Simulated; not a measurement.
Level of theory: DFT PBE, scalar-relativistic, plane waves, PAW. All cells share a 420 eV cutoff and Γ-centred k meshes spaced at most about 0.3 Å⁻¹ (about 0.25 or finer for metals, 2π included). No spin polarisation.

These are static total energies at zero pressure.

Two relaxed structures of Cd3SnO:

A.

```yaml
crystal:
  lattice:
    - [3.15375, 0.00000, 0.00000]
    - [0.00000, 3.15375, 0.00000]
    - [0.00000, 0.00000, 10.50600]
  atoms:
    - { symbol: Cd, position: [0.00000, 0.00000, 0.19507] }
    - { symbol: Cd, position: [0.50000, 0.50000, 0.97712] }
    - { symbol: Cd, position: [0.50000, 0.50000, 0.41896] }
    - { symbol: Sn, position: [0.00000, 0.00000, 0.71291] }
    - { symbol: O, position: [0.00000, 0.00000, 0.50760] }
```

B.

```yaml
crystal:
  lattice:
    - [-3.09555, 3.09555, 5.56438]
    - [3.09555, -3.09555, 5.56438]
    - [3.09555, 3.09555, -5.56438]
  atoms:
    - { symbol: Cd, position: [0.33460, 0.83460, 0.16921] }
    - { symbol: Cd, position: [0.66540, 0.16540, 0.83079] }
    - { symbol: Cd, position: [0.16540, 0.33460, 0.50000] }
    - { symbol: Cd, position: [0.83460, 0.66540, 0.50000] }
    - { symbol: Cd, position: [0.75000, 0.75000, 0.00000] }
    - { symbol: Cd, position: [0.25000, 0.25000, 0.00000] }
    - { symbol: Sn, position: [0.25000, 0.75000, 0.50000] }
    - { symbol: Sn, position: [0.75000, 0.25000, 0.50000] }
    - { symbol: O, position: [0.50000, 0.50000, 0.00000] }
    - { symbol: O, position: [0.00000, 0.00000, 0.00000] }
```

Question: Which form is favoured at zero pressure, and by what margin per atom?

Answer: A is lower, by 98 meV/atom. A has space group P4mm (No. 99), 20.9 Å³/atom and no gap on its mesh; B has space group I4/mcm (No. 140), 21.3 Å³/atom and no gap. Counting Cd or Sn atoms around O (for each partner element, those within 1.25 times its shortest distance or 1.15 times the sum of covalent radii, where it is the nearest in units of that sum or under 1.3; a plus sign parts groups by distance over the sum of covalent radii), A has O 5 and B has O 4+2. In A, around Cd on its first site lie 12 Cd at 3.15–3.24 Å and 1 O at 3.28 Å; around Sn lie 1 O at 2.16 Å, 4 Sn at 3.15 Å and 4 Cd at 3.56 Å; O has 1 Sn at 2.16 Å, 4 Cd at 2.42 Å, 4 O at 3.15 Å and 1 Cd at 3.28 Å; 2 more sites not described. In B, Cd on a site of symmetry m2m has 2 O at 2.31 Å, 1 Cd at 2.90 Å, 2 Sn at 3.14 Å, 4 Cd at 3.27 Å and 4 Cd at 3.62 Å; around Sn lie 8 Cd at 3.10–3.14 Å; O is surrounded by 4 Cd at 2.31 Å and 2 Cd at 2.78 Å; 1 more site not described. Both come from invented guesses.

Cells relaxed within their symmetry can be saddle points.
